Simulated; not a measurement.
## Squeezing YCu

```yaml
crystal:
  lattice:
    - [3.45812, 0.00000, 0.00000]
    - [0.00000, 3.45812, 0.00000]
    - [0.00000, 0.00000, 3.45812]
  atoms:
    - { symbol: Y, position: [0.00000, 0.00000, 0.00000] }
    - { symbol: Cu, position: [0.50000, 0.50000, 0.50000] }
```

The base volume is that of a database entry, with shape and atoms relaxed on PAW files at held volume, so it needn't be at zero pressure; the structure needn't be the stable phase, at rest or compressed.

Its volume is scaled, and at each volume shape and atoms are relaxed on PAW files; all methods then take that cell.

All numbers are PBE results (scalar-relativistic) from the program, with a Γ-centred 10×10×10 k mesh, Fermi–Dirac smearing of 0.05 eV, no spin polarisation. Methods: LAPW: all electrons, basis error target 1 meV/atom; PAW: frozen-core files, cutoff 420 eV; crystal datasets: all electrons, by PAW datasets that the program makes for each cell.

Energies are extrapolated to zero smearing and count from the unscaled cell; pressure is positive in compression; gaps take the mesh and a band path. No temperature or zero-point motion is included.

| V/V0 | V (Å³/atom) | P LAPW (GPa) | ΔE LAPW (eV/atom) | P PAW − LAPW (GPa) | ΔE PAW − LAPW (meV/atom) | space group | shortest distance (Å) |
| --- | --- | --- | --- | --- | --- | --- | --- |
| 1.00 | 20.68 | 1.64 | 0.000 | 0.00 | 0.0 | Pm-3m | 2.995 |
| 0.75 | 15.51 | 40.3 | 0.548 | 0.02 | 0.2 | Pm-3m | 2.721 |
| 0.55 | 11.37 | 145.7 | 2.672 | 0.02 | 0.9 | Pm-3m | 2.454 |
| 0.40 | 8.27 | ? | 7.557 | -0.14 | -0.2 | Pm-3m | 2.207 |

Question: Fill in "P LAPW (GPa)" for the row "0.40".

Answer: 412.0.

Question: At the smallest volume, how far do crystal datasets lie from LAPW in pressure?

Answer: crystal datasets: 0.00 GPa, on a LAPW pressure of 412.0 GPa.

Question: How do the Löwdin populations by LAPW change from the unscaled cell to the last row?

Answer: Y 4s 1.96 → 1.81, Y 5s 0.87 → 0.47, Y 4p 5.98 → 5.75, Y 4d 2.36 → 3.96, Cu 3s 1.98 → 1.92, Cu 4s 0.97 → 0.51, Cu 3d 9.69 → 9.52 electrons an atom. These are projections on the shells that the free atoms fill; 0.19 e a cell lies outside them at the start and 0.09 e at the end.

Cost: 9 timed runs behind this (inputs of 2 atoms) took 1.2 to 11 s of wall time each (median 6.3 s), on one thread of Intel Xeon 6975P-C (Granite Rapids). Launch command: `dft run input.yaml --threads 1 --pin off --max-ram 2048MiB --backend cpu --events-out ev --progress --plain --runs-dir out`. The hosts were shared with other jobs. The program was a development build.
